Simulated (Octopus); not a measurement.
# ZnO (Pm-3m) in Octopus: convergence with order

Aim: find how far order must go before the results for ZnO settle, at LDA. This setting moves, with any that are tied to it; all else stays.

Everything below comes from runs of Octopus 16.4. Logs are shortened: lines on timing, memory, paths and dates and some standing lists are left out, and cuts for length are marked.

### 1 Starting point

It takes space group Pm-3m (No. 221, cubic). The conventional cell has a = 2.688 Å, b = 2.688 Å, c = 2.688 Å, α = 90.00°, β = 90.00°, γ = 90.00°. Around Zn (site symmetry m-3m) lie 8 O at 2.33 Å. Around O (site symmetry m-3m) lie 8 Zn at 2.33 Å.

The cell was built by a generator and needn't be a form met in nature.

### 2 With order 2

Contents of inp:

```
CalculationMode = gs
UnitsOutput = eV_Angstrom
PeriodicDimensions = 3
ExperimentalFeatures = yes
PseudopotentialSet = hgh_lda
XSFCoordinates = "crystal.xsf"
%Spacing
 0.09600750*angstrom | 0.09600750*angstrom | 0.09600750*angstrom
%
DerivativesOrder = 2
%KPointsGrid
 7 | 7 | 7
%
KPointsUseSymmetries = yes
XCFunctional = lda_x + lda_c_pw_mod
SmearingFunction = fermi_dirac
Smearing = 0.05*eV
ExtraStates = 6
Eigensolver = chebyshev_filter
ConvRelDens = 1e-6
MaximumIter = 120
SCFCalculateStress = yes
```

Contents of crystal.xsf:

```
CRYSTAL
PRIMVEC
    5.0799806655      0.0000000000      0.0000000000
    0.0000000000      5.0799806655      0.0000000000
    0.0000000000      0.0000000000      5.0799806655
PRIMCOORD
2 1
Zn      0.0000000000      0.0000000000      0.0000000000
O       2.5399903327      2.5399903327      2.5399903327
```

Potentials or basis: hgh_lda (LDA).

On the command line:

```
> OMP_NUM_THREADS=1 octopus > out.log  # reads inp and crystal.xsf
```

out.log:

```text
Running octopus

Version                : 16.4
Optional libraries     :

************************** Calculation Mode **************************
Input: [CalculationMode = gs]
**********************************************************************

Input: [SpinComponents = unpolarized]

******************************* Space ********************************
Octopus will run in 3 dimension(s).
Octopus will treat the system as periodic in 3 dimension(s).
**********************************************************************

Input: [AllElectronType = no]
Input: [PseudopotentialSet = hgh_lda]
Reading Coordinates from crystal.xsf

****************************** Species *******************************
  Species 'Zn'
    type             : pseudopotential
    file             : 'Zn.hgh'
    file format      : HGH
    valence charge   : 2.0
    atomic number    :  30
    form on file     : kleinman-bylander
    lmax             : 2
    llocal           : -1
    projectors per l : 3
    total projectors : 9
    application form : kleinman-bylander
    orbitals         :  1
    bound orbitals   :  1

  Species 'O'
    type             : pseudopotential
    file             : 'O.hgh'
    file format      : HGH
[... 320 lines left out ...]
%%%%-------------%%%%%%%%---%-%%%%--%%%%%%%%%%%%%%%%%%%%%%%%%%%%%%-%-%
                         ^

Fermi energy =     1.810559 eV

**********************************************************************

*********************** SCF CYCLE ITER #    2 ************************
 etot  = -4.70608454E+02 abs_ev   =  1.67E+01 rel_ev   =  7.89E-01
 ediff =        1.96E+00 abs_dens =  1.01E+00 rel_dens =  1.26E-01
Matrix vector products: 500
Converged eigenvectors: 0
[... 139 lines left out ...]
*********************** SCF CYCLE ITER #   14 ************************
 etot  = -4.67872319E+02 abs_ev   =  1.02E-05 rel_ev   =  5.04E-07
 ediff =        1.15E-06 abs_dens =  8.47E-07 rel_dens =  1.06E-07
Matrix vector products: 500
Converged eigenvectors: 46

#  State  KPoint  Eigenvalue [eV]  Occupation    Error
      1       1      -14.280339    2.000000   ( 5.5E-09)
      1       2      -14.113688    2.000000   ( 4.1E-09)
      1       3      -13.934053    2.000000   ( 2.9E-09)
      1       4      -13.746866    2.000000   ( 3.3E-09)
      1       5      -13.685281    2.000000   ( 3.7E-08)
      1       6      -13.475158    2.000000   ( 2.9E-08)
      1       7      -13.271240    2.000000   ( 3.9E-08)
      1       9      -13.267870    2.000000   ( 3.6E-09)
[... 23 lines left out ...]
     10      18       25.343197    0.000000   ( 1.0E-01)
     10       8       25.463848    0.000000   ( 2.1E-02)
     10      12       25.547122    0.000000   ( 1.6E-02)
     10      17       25.985494    0.000000   ( 2.9E-02)
     10       6       26.016161    0.000000   ( 1.8E-02)
     10       7       26.120186    0.000000   ( 3.0E-02)
     10       5       26.473454    0.000000   ( 3.3E-02)
     10      14       26.828014    0.000000   ( 3.1E-02)

Density of states:

----------------------%------%----------------------------------------
----------------------%----%-%--------%------------------%------------
----------------------%----%-%--------%-----%------------%------------
---%------------------%-%%-%-%--------%-----%------------%------------
--%%------------------%-%%-%-%--------%-----%-%----------%-%--%-------
--%%------------------%-%%-%%%%-------%----%%-%%-------%-%-%%%%-------
--%%%-----------------%-%%-%%%%-------%%---%%-%%%-%----%-%-%%%%-%--%%-
-%%%%---------------%%%-%%-%%%%----%-%%%---%%%%%%-%----%-%%%%%%%%%%%%-
-%%%%%-------------%%%%%%%%%%%%----%%%%%--%%%%%%%%%%%-%%-%%%%%%%%%%%%%
-%%%%%-------------%%%%%%%%%%%%---%%%%%%%-%%%%%%%%%%%-%%%%%%%%%%%%%%%%
                               ^

Fermi energy =     3.920064 eV

**********************************************************************

Info: SCF converged in   14 iterations

** Warning:
**   Some of the states are not fully converged!

Info: Number of matrix-vector products:       7000
Info: Finished writing information to 'restart/gs'.

Octopus emitted 20 warnings.
```

Run time: 7.9 min. Hardware: 1 thread of Arm Neoverse V1, shared host; peak memory 0.44 GiB.

Results:

- Free energy: -467.8735 eV
- Pressure: -57.0 GPa
- Band gap on the k mesh: none (metal or under the smearing width)

### 3 With order 3

Edit inp of step 2 so:

```diff
@@ -9,3 +9,3 @@
 %
-DerivativesOrder = 2
+DerivativesOrder = 3
 %KPointsGrid
```

crystal.xsf is that of step 2.

Potentials or basis: hgh_lda (LDA).

On the command line:

```
> OMP_NUM_THREADS=1 octopus > out.log  # reads inp and crystal.xsf
```

Wall time 8.5 min (1 thread of Arm Neoverse V1, shared host); peak memory 0.45 GiB.

Results:

| Property | Result |
| --- | --- |
| Free energy | -467.1257 eV |
| Pressure | -47.0 GPa |
| Band gap on the k mesh | none (metal or under the smearing width) |

### 4 With order 4

Edit inp of step 3 so:

```diff
@@ -9,3 +9,3 @@
 %
-DerivativesOrder = 3
+DerivativesOrder = 4
 %KPointsGrid
```

crystal.xsf is that of step 3.

On the command line:

```
> OMP_NUM_THREADS=1 octopus > out.log  # reads inp and crystal.xsf
```

Wall time 9.1 min (1 thread of Arm Neoverse V1, shared host); peak memory 0.47 GiB.

The run converged. Its results:

| Property | Result |
| --- | --- |
| Free energy | -466.9786 eV |
| Pressure | -45.4 GPa |
| Band gap on the k mesh | none (metal or under the smearing width) |

### 5 With order 6

Edit inp of step 4 so:

```diff
@@ -9,3 +9,3 @@
 %
-DerivativesOrder = 4
+DerivativesOrder = 6
 %KPointsGrid
@@ -22 +22,6 @@
 SCFCalculateStress = yes
+%Output
+ density | cube
+ elf | cube
+ potential | cube
+%
```

crystal.xsf is that of step 4.

On the command line:

```
> OMP_NUM_THREADS=1 octopus > out.log  # reads inp and crystal.xsf
```

Wall time 9.3 min (1 thread of Arm Neoverse V1, shared host); peak memory 0.5 GiB.

Results (log left out):

```yaml
Free_energy: -466.9178 eV
Pressure: -44.9 GPa
Band_gap_on_the_k_mesh: none (metal or under the smearing width)
```

### 6 With order 8

Edit inp of step 5 so:

```diff
@@ -9,3 +9,3 @@
 %
-DerivativesOrder = 6
+DerivativesOrder = 8
 %KPointsGrid
@@ -22,6 +22 @@
 SCFCalculateStress = yes
-%Output
- density | cube
- elf | cube
- potential | cube
-%
```

crystal.xsf is that of step 5.

Potentials or basis: hgh_lda (LDA).

On the command line:

```
> OMP_NUM_THREADS=1 octopus > out.log  # reads inp and crystal.xsf
```

Run time: 9.2 min. Hardware: 1 thread of Arm Neoverse V1, shared host; peak memory 0.54 GiB.

It converged, with:

- Free energy: -466.9059 eV
- Pressure: -44.8 GPa
- Band gap on the k mesh: none (metal or under the smearing width)

### 7 With order 10

Edit inp of step 6 so:

```diff
@@ -9,3 +9,3 @@
 %
-DerivativesOrder = 8
+DerivativesOrder = 10
 %KPointsGrid
```

crystal.xsf is that of step 6.

On the command line:

```
> OMP_NUM_THREADS=1 octopus > out.log  # reads inp and crystal.xsf
```

Run time: 11 min. Hardware: 1 thread of Arm Neoverse V1, shared host; peak memory 0.58 GiB.

Results (log left out):

```
Free energy            : -466.9021 eV
Pressure               : -44.8 GPa
Band gap on the k mesh : none (metal or under the smearing width)
```

### 8 Result

| order | energy less the tightest run, at zero smearing (meV/atom) | pressure (GPa) | SCF cycles | CPU time (s) | peak memory (GiB) |
| --- | --- | --- | --- | --- | --- |
| 2 | -485.69 | -56.98 | 14 | 470 | 0.44 |
| 3 | -111.77 | -46.99 | 15 | 510 | 0.45 |
| 4 | -38.26 | -45.39 | 16 | 550 | 0.47 |
| 6 | -7.84 | -44.86 | 16 | 560 | 0.5 |
| 8 | -1.90 | -44.80 | 15 | 550 | 0.54 |
| 10 | 0.00 | -44.79 | 18 | 670 | 0.58 |

Against the tightest run, the pressure stays within 0.1 GPa from 6 on. Not settled before the last step: the energy (to 1 meV/atom). The tightest run that finished is the yardstick and may itself not be fully converged.

Caveats: this is an older set of potentials, less accurate than current ones; the pressure on the cell as given is tens of GPa.
